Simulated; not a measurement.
Computed with DFT PBE, scalar-relativistic, plane waves, PAW. All cells share a 420 eV cutoff and Γ-centred k meshes spaced at most about 0.3 Å⁻¹ (about 0.25 or finer for metals, 2π included). No spin polarisation.

All energies are static (0 K, no zero-point motion).

Two forms of LuGe3O were relaxed alike.

A.

```
Lu Ge O
1.0
     4.24512    0.00000    0.00000
    -2.12256    3.67638    0.00000
     0.00000    0.00000    6.04961
Lu Ge O
1 3 1
Cartesian
  0.0000 0.0000 0.0000
  0.0000 2.4509 4.2620
  0.0000 2.4509 1.7876
  0.0000 0.0000 3.0248
  2.1226 1.2255 3.0248
```

B.

```
Lu Ge O
1.0
     3.12496    0.00000    0.00000
     0.00000    3.12496    0.00000
     0.00000    0.00000    9.78276
Lu Ge O
1 3 1
Direct
  0.00000 0.00000 0.00000
  0.50000 0.50000 0.30244
  0.50000 0.50000 0.69756
  0.00000 0.00000 0.50000
  0.50000 0.50000 0.00000
```

Problem. Which would you expect to be lower, and how large is the difference?

Solution. B is lower, by 0.85 eV/atom. A has space group P-6m2 (No. 187), 18.9 Å³/atom and no gap on its mesh; B has space group P4/mmm (No. 123), 19.1 Å³/atom and no gap. Counting Ge or Lu atoms around O (for each partner element, those within 1.25 times its shortest distance or 1.15 times the sum of covalent radii, where it is the nearest in units of that sum or under 1.3; the shortest distance is added where it is long for a bond), A has O 9 from 2.5 Å and B has O 4. A holds Ge–Ge pairs (shortest 2.47 Å); in B the shortest Ge–Ge distance is 2.94 Å, near bonding range too. In A, Lu has 8 Ge at 3.02–3.03 Å; Ge on a site of symmetry 3m is surrounded by 1 Ge at 2.47 Å, 3 O at 2.75 Å, 3 Ge at 2.75 Å and 3 Lu at 3.03 Å; around O lie 3 Ge at 2.45 Å and 6 Ge at 2.75 Å; 1 more site not described. In B, Lu has 4 O at 2.21 Å; around Ge on a site of symmetry 4mm lie 4 Ge at 2.94 Å, 1 O at 2.96 Å and 4 Ge at 3.12 Å; O has 4 Lu at 2.21 Å and 2 Ge at 2.96 Å; 1 more site not described. Both come from invented guesses.

Cells relaxed within their symmetry can be saddle points.
